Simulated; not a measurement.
## W started on a Hf site in monoclinic HfO2, 96 atoms, charge +2

These are results of DFT, PBEsol, PAW, plane waves, not measurements.

Command:

```sh
dft run in.yaml --threads 8 --pin off --max-ram 118750MiB --runs-dir r --events-out ev --progress --plain --backend cuda --devices 0, --max-vram 170GiB
```

The input less its lattice and atoms:

```yaml
crystal:
  symmetry: { detect: false }
kpoints:
  mp_grid: { grid: [1, 1, 1], shift: [0.25, 0.25, 0.25] }
hamiltonian:
  xc: pbesol
total_charge: 2
scf:
  occupations: { method: fermi_dirac, width: 0.01 }
relax:
  f_tol: 0.03
  max_steps: 80
  escape_saddle: false
  adjacent_minimum: "off"
output:
  forces: true
  eigenvalues: true
  populations: true
  charged_corrections: { epsilon: 18 }
```

Start:

```xyz
96
Lattice="10.1920 0.0000 -0.0281 0.0000 10.3531 0.0000 -1.7307 0.0000 10.3983" Properties=species:S:1:pos:R:3 pbc="T T T"
Hf    1.2197    0.2188    1.0471
Hf    0.3623    0.2510    6.2609
Hf    1.2288    5.4027    1.0686
Hf    0.3787    5.4364    6.2672
Hf    6.3364    0.2063    1.0383
Hf    5.4681    0.2047    6.2761
Hf    6.2937    5.3848    1.0641
Hf    3.4308    2.8268    1.5002
Hf    2.5407    2.7919    6.7131
Hf    3.4187    7.9773    1.4950
Hf    2.5288    8.0004    6.7081
Hf    8.5247    2.8095    1.5027
Hf    7.6578    2.8489    6.7021
Hf    8.4902    7.9889    1.5104
Hf    7.6409    8.0412    6.7283
Hf    2.9913    4.9886    4.1483
Hf    2.1080    4.9477    9.3281
Hf    2.9733   10.1150    4.0999
Hf    2.1252   10.1015    9.3112
Hf    8.0950    4.9738    4.0962
Hf    7.2052    4.9404    9.3044
Hf    8.0779   10.1354    4.0936
Hf    7.2160   10.1361    9.3014
Hf    0.7738    2.3533    3.6825
Hf   -0.0598    2.3405    8.8855
Hf    0.8106    7.5715    3.6639
Hf   -0.0377    7.5241    8.8820
Hf    5.8986    2.3851    3.6747
Hf    5.0038    2.3470    8.8636
Hf    5.9179    7.5436    3.6845
Hf    5.0040    7.5464    8.8339
W     5.4591    5.3519    6.2706
O     0.0673    1.7431    1.7340
O    -0.7901    1.7351    6.9812
O     0.0838    6.9324    1.7638
O    -0.8113    6.9340    6.9172
O     5.1705    1.6922    1.7503
O     4.2877    1.7418    6.9636
O     5.1419    6.9098    1.7840
O     4.2844    6.9101    6.9477
O     4.6405    4.3520    0.8202
O     3.7065    4.3276    5.9956
O     4.6011    9.5215    0.7944
O     3.7476    9.4973    6.0122
O     9.6893    4.3419    0.7837
O     8.8545    4.3117    6.0082
O     9.6560    9.4839    0.7907
O     8.8219    9.5299    5.9871
O     4.1427    3.4708    3.4406
O     3.2964    3.4436    8.6275
O     4.1777    8.5809    3.3783
O     3.3096    8.6006    8.6152
O     9.2854    3.4601    3.4291
O     8.3859    3.4197    8.6335
O     9.2123    8.6344    3.3794
O     8.3971    8.5999    8.6118
O    -0.3701    0.8631    4.3854
O    -1.2395    0.8833    9.5636
O    -0.3568    6.0511    4.3886
O    -1.2356    5.9768    9.5489
O     4.7419    0.8525    4.3260
O     3.8741    0.8606    9.5686
O     4.7532    6.0215    4.3396
O     3.8716    5.9736    9.5398
O     1.8419    3.9388    2.5219
O     0.9902    3.9002    7.7133
O     1.9016    9.1048    2.5013
O     1.0192    9.0963    7.7077
O     6.9484    3.9161    2.5135
O     6.0818    3.9303    7.6654
O     6.9414    9.1009    2.4758
O     6.1160    9.1159    7.6795
O     2.8200    1.3010    0.0886
O     1.9547    1.3452    5.3196
O     2.7931    6.5390    0.1074
O     1.9152    6.4827    5.2994
O     7.8571    1.3678    0.0973
O     7.0087    1.3358    5.2633
O     7.8966    6.5824    0.0889
O     7.0222    6.5021    5.2936
O     2.3762    1.2400    2.6725
O     1.4887    1.2217    7.9013
O     2.3776    6.4111    2.6669
O     1.5028    6.4308    7.8585
O     7.4470    1.2699    2.6792
O     6.5912    1.2399    7.8679
O     7.4618    6.4245    2.6724
O     6.5966    6.4121    7.9103
O     1.3997    3.8414    5.1056
O     0.5483    3.8428   10.2860
O     1.4433    9.0000    5.0918
O     0.5565    9.0048   10.2837
O     6.5476    3.8570    5.0542
O     5.6454    3.8346   10.2766
O     6.5247    9.0258    5.0337
O     5.6520    9.0095   10.3053
```

Steps:

| step | energy less the first (eV) | largest force component (eV/Å) |
| --- | --- | --- |
| start | 0.000 | 3.973 |
| 1 | -2.760 | 0.822 |
| 2 | -3.084 | 0.462 |
| 3 | -3.132 | 0.796 |
| 4 | -3.164 | 0.210 |
| 5 | -3.171 | 0.037 |
| 6 | -3.172 | 0.015 |

End:

```
Hf W O
1.0
    10.19203    0.00000   -0.02812
     0.00000   10.35305    0.00000
    -1.73065    0.00000   10.39827
Hf W O
31 1 64
Cartesian
  1.2304 0.2185 1.0754
  0.3557 0.2396 6.2731
  1.2263 5.3935 1.0807
  0.3616 5.4044 6.2825
  6.3215 0.2198 1.0775
  5.4595 0.2242 6.2551
  6.3203 5.3892 1.0661
  3.4218 2.8025 1.4991
  2.5502 2.7844 6.7314
  3.4269 7.9798 1.5014
  2.5180 8.0071 6.6900
  8.5286 2.7964 1.4849
  7.6608 2.8148 6.6725
  8.5380 7.9905 1.5045
  7.6776 8.0178 6.7128
  2.9850 4.9603 4.0803
  2.1264 4.9611 9.3109
  2.9981 10.1271 4.1033
  2.1278 10.1221 9.3040
  8.1128 4.9337 4.0796
  7.2303 4.9657 9.3126
  8.0982 10.1417 4.0881
  7.2213 10.1494 9.2976
  0.8109 2.3604 3.6743
  -0.0897 2.3779 8.8785
  0.7960 7.5471 3.6755
  -0.0722 7.5409 8.8857
  5.8799 2.3717 3.6568
  4.9957 2.3444 8.8719
  5.8971 7.5668 3.6543
  5.0376 7.5677 8.9071
  5.4397 5.4284 6.2755
  0.0716 1.7455 1.7762
  -0.8084 1.7659 6.9635
  0.0708 6.9205 1.7813
  -0.8122 6.9157 6.9771
  5.1473 1.7339 1.7708
  4.2842 1.7464 6.9489
  5.1405 6.8775 1.8002
  4.3377 6.8035 6.9026
  4.5995 4.3175 0.7994
  3.8840 4.3753 6.0510
  4.6066 9.4791 0.7904
  3.7547 9.4612 5.9999
  9.6806 4.3370 0.7980
  8.8309 4.3233 5.9793
  9.6842 9.5144 0.7959
  8.8186 9.5305 6.0084
  4.1600 3.4486 3.4195
  3.2988 3.4496 8.5907
  4.1629 8.5870 3.4153
  3.3155 8.5961 8.5632
  9.2699 3.4338 3.3973
  8.3243 3.4257 8.5836
  9.2623 8.6157 3.4035
  8.3732 8.5985 8.6036
  -0.3628 0.8485 4.3716
  -1.2391 0.8465 9.5637
  -0.3703 6.0283 4.3847
  -1.2469 6.0252 9.5740
  4.7296 0.8342 4.3573
  3.8514 0.8488 9.5618
  4.7784 5.9761 4.4566
  3.8566 6.0444 9.5601
  1.8597 3.9247 2.4935
  0.9872 3.9315 7.6885
  1.8709 9.0945 2.4889
  0.9986 9.1082 7.6816
  6.9661 3.9154 2.4700
  6.0228 4.0487 7.5601
  6.9501 9.0925 2.4830
  6.0832 9.1004 7.6779
  2.7961 1.3324 0.0820
  1.9386 1.3295 5.2968
  2.7880 6.5095 0.0953
  1.9579 6.5038 5.2995
  7.8811 1.3260 0.0838
  7.0211 1.3618 5.2697
  7.8934 6.5179 0.0887
  6.9253 6.4502 5.3837
  2.3686 1.2492 2.6947
  1.4995 1.2742 7.8864
  2.3757 6.4171 2.7035
  1.5043 6.4400 7.8892
  7.4576 1.2508 2.6802
  6.5741 1.2852 7.8758
  7.4592 6.4327 2.7217
  6.5294 6.4029 7.8394
  1.5215 3.8483 5.1131
  0.5501 3.8410 10.2862
  1.4248 9.0143 5.0999
  0.5629 9.0157 10.2802
  6.4702 3.9080 5.0945
  5.6623 3.8343 10.2366
  6.5477 8.9963 5.0790
  5.6528 9.0138 10.2831
```

The calculation finished and met its thresholds.

Time: 8.4 s of wall time on one NVIDIA GB200 with 8 processor threads, on a host shared with other runs; peak host memory 2.1 GiB.

(1) How much energy did the relaxation gain, and which atom moved most?

The one k point has no symmetry partners, which can distort the end along one axis.

## Answers

(1) 3.17 eV in 6 steps, from a start with small random displacements; atom 42 (O) moved 0.19 Å, the median atom 0.04 Å (drift of the whole cell removed).
